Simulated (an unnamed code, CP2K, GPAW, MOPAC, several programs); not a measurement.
What each method gives for In2BiSb (ordering on zincblende)

An ordered 4-atom cell of In2BiSb on the zincblende lattice (R3m), relaxed with r2SCAN in the unnamed code, was computed with several methods. Space group R3m (No. 160), trigonal; conventional cell a = 4.709 Å, c = 23.046 Å, 36.88 Å³ an atom. Sb is surrounded by 4 In at 2.85–2.87 Å; Bi is surrounded by 4 In at 2.90–2.92 Å; In is surrounded by 3 Sb at 2.87 Å and 1 Bi at 2.92 Å; In is surrounded by 1 Sb at 2.85 Å and 3 Bi at 2.90 Å. No spin polarisation and no zero-point or thermal motion; the cell was built from a prototype and may be hypothetical.

```
Sb Bi In
1.0
     2.35431    1.35926    7.68205
    -2.35431    1.35926    7.68205
     0.00000   -2.71853    7.68205
Sb Bi In
1 1 2
Direct
  0.99968 0.99968 0.99968
  0.50026 0.50026 0.50026
  0.62691 0.62691 0.62691
  0.12314 0.12314 0.12314
```

Gaps and times are for a single point on this cell; volume and bulk modulus come from each method's own relaxation or energy curve at fixed shape, which is too stiff where a cell has free coordinates or axes. Times are rough, from shared hosts (Intel Xeon 6975P-C), and each method has its own mesh and cell size. A double dagger marks a value from a curve with shape and coordinates held. PM6 (MOPAC), PM7 (MOPAC) treat a cluster of cells at its zone centre, which samples few k points: where these miss a band edge, the gap comes out too large for that reason alone. Gaps from k meshes are read at a limited set of points (mesh, symmetry points, PBE's band edges), so each method's own least gap may be somewhat smaller. xTB and the PM methods were fitted mostly to molecules, and can miss a solid's gap by electronvolts. Minimal bases can be far off for gaps. d marks a direct gap, i an indirect one (no mark: not told apart), a dash a value that wasn't computed or didn't pass its checks.

| method | kind | gap (eV) | own volume (Å³/atom) | bulk modulus (GPa) | atoms computed | processor time |
| --- | --- | --- | --- | --- | --- | --- |
| light PBE (260 eV and a coarse mesh) | light plane-wave | overlap 0.01 | – | – | 4 | 1.5 s |
| PM6 (MOPAC) | semi-empirical | 5.43 | – | – | 48 | – |
| PM7 (MOPAC) | semi-empirical | 4.01 | 35.50‡ | 83‡ | 48 | – |
| PBE/single zeta (GPAW) | small basis | overlap 0.01 | – | – | 4 | – |
| PBE | semilocal | overlap 0.01 | 38.36 | 33‡ | 4 | 9.2 s |
| r2SCAN | semilocal | 0 | 36.88 | 40‡ | 4 | 17 s |
| PBE/SZV (CP2K) | small basis | 0 | 39.09‡ | 36‡ | 4 | – |
| PBE/DZVP (CP2K) | small basis | overlap 0.01 | 38.62‡ | 33‡ | 4 | – |

Volumes against r2SCAN's: PBE +4.0 %.

Runs without a result: GFN1-xTB (tblite) (single point), GFN2-xTB (tblite) (single point).

With PBE and r2SCAN the bands overlap or touch, or nearly. Semilocal functionals can close a real gap, so this doesn't show a metal; small gaps of other methods may in turn close between the points read or with spin-orbit coupling, and the solid may be a semimetal.

Spin-orbit coupling is left out; in compounds of Pb, Bi, Tl or Hg it can lower a gap by up to about 1 eV, split its edges or invert the bands.
